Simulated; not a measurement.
The calculation used DFT PBE, scalar-relativistic, plane waves, PAW. Settings: cutoff 420 eV, Γ-centred meshes spaced at most about 0.3 Å⁻¹, and about 0.25 Å⁻¹ or finer for metals (2π included), Gaussian smearing. No spin polarisation in the final relaxations.

Temperature and zero-point effects are left out.

Compare these two cells of SnF, each relaxed at this level.

1.

```xyz
2
Lattice="3.0099 0.0000 0.0000 0.0000 3.0099 0.0000 0.0000 0.0000 4.0049" Properties=species:S:1:pos:R:3 pbc="T T T"
Sn    0.0000    0.0000    0.0000
F     1.5049    1.5049    2.0025
```

2.

```xyz
2
Lattice="3.3220 0.0000 0.0000 0.0000 3.3220 0.0000 0.0000 0.0000 3.3220" Properties=species:S:1:pos:R:3 pbc="T T T"
Sn    0.0000    0.0000    0.0000
F     1.6610    1.6610    1.6610
```

Problem. Which is lower in energy, and by how much?

Solution. Cell 1 is lower, by 104 meV/atom. Cell 1 has space group P4/mmm (No. 123), 18.1 Å³/atom and no gap on its mesh; cell 2 has the caesium chloride type, space group Pm-3m (No. 221), 18.3 Å³/atom and no gap. In cell 1, Sn is surrounded by 8 F at 2.92 Å and 4 Sn at 3.01 Å; F has 8 Sn at 2.92 Å and 4 F at 3.01 Å (long contacts). In cell 2, Sn has 8 F at 2.88 Å and 6 Sn at 3.32 Å; around F lie 8 Sn at 2.88 Å and 6 F at 3.32 Å (long contacts). Both come from invented guesses. A third cell relaxed alike, in P4/mmm, lies 0.33 eV/atom below the lower of the two.

In P4/mmm, Pm-3m an odd number of electrons in the primitive cell allows no gap without spin; a larger cell or a magnetic state could open one. A magnetic state wasn't ruled out in cells without spin, among them Pm-3m. Cells relaxed within their symmetry can be saddle points.

Timing: 3 of the runs behind this (PBE cell relaxation; inputs of 2 atoms) took 17 to 71 s of wall time each, on one thread of Arm Neoverse V2. Launch command: `dft run input.yaml --threads 1 --pin off --max-ram 2560MiB --backend cpu --events-out ev --progress --plain --runs-dir out`. The hosts were shared, and the program was a development build.
